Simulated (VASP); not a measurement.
Runs of VASP 6.6.1 on BBr2. Symmetry: I4/mmm, No. 139, tetragonal system. Conventional cell: a = 4.683 Å, b = 4.683 Å, c = 5.919 Å, α = 90.00°, β = 90.00°, γ = 90.00°. Around B (site symmetry 4/mmm) lie 8 Br at 2.77 Å. Around Br (site symmetry -4m2) lie 4 B at 2.77 Å and 2 Br at 2.96 Å. The cell was built by a generator and needn't be a form met in nature.

```csv
task,level,potentials or basis,spin,cell,k mesh,cutoff (eV),smearing,gap on the mesh (eV),pressure (GPa),relaxed volume (Å³/atom)
relaxation of cell and atoms,RPBE,"VASP PAW PBE potentials, release 64 (B, Br)",off,relaxed,8 × 8 × 8,600,gaussian 0.05 eV,none,0.0,27.26
band structure,PBEsol,"VASP PAW PBE potentials, release 64 (B_h, Br)","SOC, no magnetisation",volume scaled by 0.8,6 × 6 × 6,900,gaussian 0.05 eV,-,(a),-
single point,PBE,"VASP PAW PBE potentials, release 64 (B, Br)",off,as given,8 × 8 × 8,520,fermi-dirac 0.05 eV,none,3.5,-
single point,PBE+TS,"VASP PAW PBE potentials, release 64 (B, Br)",off,volume scaled by 1.15,8 × 8 × 8,520,tetrahedron,none,(b),-
relaxation of cell and atoms,PBE,"VASP PAW PBE potentials, release 64 (B, Br)",off,relaxed,8 × 8 × 8,600,gaussian 0.05 eV,none,0.0,25.49
```

Question: Fill in the values left out.

Answer: (a) 15.2; (b) -2.2.

Caveats: an odd number of electrons without spin polarisation forces a metal (some runs); a magnetic or distorted state may lie lower (some runs); the volume moved by over 15 % at a fixed basis, so the end points are rough (some runs); the PAW data sets were made with another functional, which shifts forces and pressure a little (some runs); atom-pairwise D2, TS and ULG terms overbind metals (some runs); pairwise dispersion overbinds metals, which lowers pressure and volume (some runs); tetrahedron occupations give inexact forces and stress in metals (some runs).

A k mesh can miss the band edges, and rows without SOC leave out spin-orbit coupling on Br.

A gap of «none» marks a metal or a gap under the smearing width.

Time and hardware: 5 timed runs behind this (inputs of 3 atoms) took 26 s to 14 min of wall time each (median 2.4 min), on one MPI rank of Intel Xeon 6975P-C (Granite Rapids). For example: PBE single point, 26 s; PBE cell relaxation, 2.4 min; RPBE cell relaxation, 3 min; PBEsol band structure with spin-orbit coupling, 14 min. Launch command of the longest: `mpirun -np 1 vasp_ncl > vasp.out`. The times give a sense of scale, and aren't a controlled comparison. The hosts were shared, so the times are rough.
